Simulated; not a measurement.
A crystal relaxed with r2SCAN has space group P3m1 (No. 156) and a = 3.683 Å, c = 6.212 Å.

| atom | site | x | y | z |
| --- | --- | --- | --- | --- |
| Sr | 1b | 0.3333 | 0.6667 | 0.9878 |
| Hf | 1c | 0.6667 | 0.3333 | 0.5130 |
| Xx | 1b | 0.3333 | 0.6667 | 0.4293 |
| Xx | 1c | 0.6667 | 0.3333 | 0.8198 |

With r2SCAN the valence top lies at H and the conduction bottom at Γ, 1.91 eV higher; the smallest vertical gap, at H, is 2.43 eV. The HSE06 gap is indirect, 2.46 eV (H to Γ), below the direct gap of 3.12 eV at H. Meshes: r2SCAN 12×12×4, HSE06 6×6×4. r2SCAN's ε∞ is 5.4 along x and y, 5.2 along z.

Q: Which element is Xx?
A. Sb
B. N
C. P
D. Bi

A: B. Xx is N: SrHfN2, ordered on the wurtzite lattice (P3m1) with 4 atoms a cell. Sr has 4 N at 2.37–2.74 Å; Hf has 4 N at 1.91–2.19 Å; N has 3 Hf at 2.19 Å and 1 Sr at 2.74 Å; N has 1 Hf at 1.91 Å and 3 Sr at 2.37 Å.

These are computed values for a spin-unpolarised cell that may be hypothetical; none is a measurement.

Spin-orbit coupling is left out.

The meshes of the hybrids are coarse, so their gaps aren't converged to the digits shown.

Timing: 8 timed runs behind this (inputs of 4 atoms) took 10 s to 3 min of wall time each (median 1.8 min), on 2 threads of Arm Neoverse V1. Of these: r2SCAN single point, 22 s; r2SCAN relaxation, 1.9 min; HSE06 single point, 2.4 min. This isn't a like-for-like benchmark. The hosts were shared, so the times are rough. The program was a development build.
